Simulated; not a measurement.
Computed with DFT PBE, scalar-relativistic, plane waves, PAW. All cells share a 420 eV cutoff and Γ-centred k meshes spaced about 0.3 Å⁻¹ or finer (0.25 for metals, 2π included). No spin polarisation.

All energies are static (0 K, no zero-point motion).

Two forms of CsSrCd₃As₃ were relaxed alike.

A.

```
CELL_PARAMETERS angstrom
4.55016 0.00000 0.00000
-2.27508 3.94056 0.00000
0.00000 0.00000 13.70107
ATOMIC_POSITIONS crystal
Cs 0.00000 0.00000 0.58897
Sr 0.00000 0.00000 0.01667
Cd 0.66667 0.33333 0.82219
Cd 0.33333 0.66667 0.36288
Cd 0.66667 0.33333 0.21355
As 0.33333 0.66667 0.83372
As 0.66667 0.33333 0.41293
As 0.33333 0.66667 0.14009
```

B.

```
CELL_PARAMETERS angstrom
4.58099 0.00000 0.00000
-2.29050 3.96726 0.00000
0.00000 0.00000 26.70537
ATOMIC_POSITIONS crystal
Cs 0.00000 0.00000 0.29807
Cs 0.00000 0.00000 0.79807
Sr 0.00000 0.00000 0.00586
Sr 0.00000 0.00000 0.50586
Cd 0.33333 0.66667 0.91761
Cd 0.33333 0.66667 0.18252
Cd 0.66667 0.33333 0.10372
Cd 0.66667 0.33333 0.41761
Cd 0.66667 0.33333 0.68252
Cd 0.33333 0.66667 0.60372
As 0.66667 0.33333 0.91588
As 0.66667 0.33333 0.20580
As 0.33333 0.66667 0.06604
As 0.33333 0.66667 0.41588
As 0.33333 0.66667 0.70581
As 0.66667 0.33333 0.56604
```

Question: Which would you expect to be lower, and how large is the difference?

Answer: B is lower, by 28 meV/atom. A has space group P3m1 (No. 156), 30.7 Å³/atom and no gap on its mesh; B has space group P6_3mc (No. 186), 30.3 Å³/atom and no gap. In A, Cs is surrounded by 3 As at 3.57 Å, 6 Cd at 4.06–4.14 Å and 3 As at 4.26 Å; Sr has 3 As at 3.12 Å, 3 As at 3.63 Å and 6 Cd at 3.74–3.77 Å; around Cd on its first site lie 3 As at 2.63 Å, 3 Sr at 3.74 Å and 3 Cs at 4.14 Å; As on its first site has 3 Cd at 2.63 Å and 3 Sr at 3.63 Å; 4 more sites not described. In B, around Cs lie 3 As at 3.61 Å, 6 Cd at 4.06–4.15 Å and 3 As at 4.11 Å; Sr has 3 As at 3.09 Å, 6 Cd at 3.54–3.72 Å and 3 As at 3.57 Å; Cd on its first site is surrounded by 3 As at 2.65 Å, 3 Sr at 3.54 Å, 1 As at 3.96 Å and 3 Cs at 4.15 Å; As on its first site is surrounded by 3 Cd at 2.65 Å, 3 Sr at 3.57 Å and 3 Cs at 4.11 Å; 4 more sites not described. Both come from trial cells of a structure search.

The zero gap of P3m1, P6_3mc may come from the functional, which often closes small gaps, or the cell may be a true semimetal. Cells relaxed within their symmetry can be saddle points.

Time and hardware: of two of the runs behind this (PBE cell relaxation; inputs of 8 to 16 atoms), the shorter took 3.5 min of wall time and the longer 16 min, on 4 threads of Arm Neoverse N1. Launch command: `dft run input.yaml --threads 4 --pin off --max-ram 10240MiB --backend cpu --events-out ev --progress --plain --runs-dir out`. The hosts were shared with other jobs. The program was a development build.
